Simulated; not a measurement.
# ScB2 (AlB2 type): other levels of theory at one geometry

One table from this session's results is given with a row withheld; the runs are named, their logs left out.

Method: DFT at several levels, plane waves, PAW.

1 further run of the same task is left out (it didn't finish).

### Starting point

The structure is hexagonal, space group P6/mmm (No. 191). Conventional cell: a = 3.144 Å, b = 3.144 Å, c = 3.520 Å, α = 90.00°, β = 90.00°, γ = 120.00°. Sc (site symmetry 6/mmm) is surrounded by 12 B at 2.53 Å. B (site symmetry -6m2) is surrounded by 3 B at 1.82 Å and 6 Sc at 2.53 Å.

As a file:

```
CELL_PARAMETERS angstrom
3.14372 0.00000 0.00000
-1.57186 2.72254 0.00000
0.00000 0.00000 3.52028
ATOMIC_POSITIONS crystal
Sc 0.00000 0.00000 0.00000
B 0.33333 0.66667 0.50000
B 0.66667 0.33333 0.50000
```

An earlier run at PBE left this cell at 10.043 Å³/atom and -0.01 GPa (12×12×10 mesh), a metal on this mesh.

Levels to run: PBE+SOC; r²SCAN; PBEsol; LDA. Hardware: 2 threads of Arm Neoverse V1, shared host.

The first run:

input.yaml

```yaml
crystal:
  lattice:
    - [3.1437167446, 0.0, 0.0]
    - [-1.5718583723, 2.7225385632, 0.0]
    - [0.0, 0.0, 3.5202838158]
  atoms:
    - { symbol: Sc, position: [0.0, 0.0, 0.0] }
    - { symbol: B, position: [0.3333333333, 0.6666666667, 0.5] }
    - { symbol: B, position: [0.6666666667, 0.3333333333, 0.5] }
basis:
  ecutwfc: 420
  ecutrho_ratio: 4
kpoints:
  mp_grid: { grid: [12, 12, 10] }
hamiltonian:
  xc: pbe
scf:
  occupations: { method: gaussian, width: 0.05 }
output:
  forces: true
  stress: true
  eigenvalues: true
  populations: true
  dos: { projected: true, de: 0.02 }
  write_density: true
  write_potential: true
  elf: true
  volumetric_format: npy
magnetization:
  noncollinear: true
  spin_orbit: true
```

The run is started by

```
$ dft run input.yaml --threads 2 --pin off --max-ram 2662MiB --backend cpu --events-out ev --progress --plain --runs-dir out
```

Among the steps run: PBE+SOC; r²SCAN; PBEsol; LDA.

One table of the session follows, with a row left open; its other results are not shown here.

```
  level  pressure (GPa)
    PBE             0.0
    LDA               ?
 PBEsol            -4.1
PBE+SOC             0.0
 r²SCAN             0.1
```

Q: Estimate the row for LDA from the others.

As computed: pressure (GPa): -9.1. In the column «pressure (GPa)» it is the lowest.

The pressure runs from -9.1 GPa (LDA) to 0.1 GPa (r²SCAN); a negative pressure means that level wants a smaller cell, a positive one a larger cell. Total energies of different levels have different zeros and can't be compared.

Wall time of the runs with 3 atoms in the input: LDA single point, 1.8 s; PBEsol single point, 1.8 s; r2SCAN single point, 4.2 s; PBE single point with spin-orbit coupling, 12 s; PBE single point, 14 s. They ran on 2 threads of Arm Neoverse V1. The times give a sense of scale, and aren't a controlled comparison. The machines were shared, so the times are rough. The program was a development build.
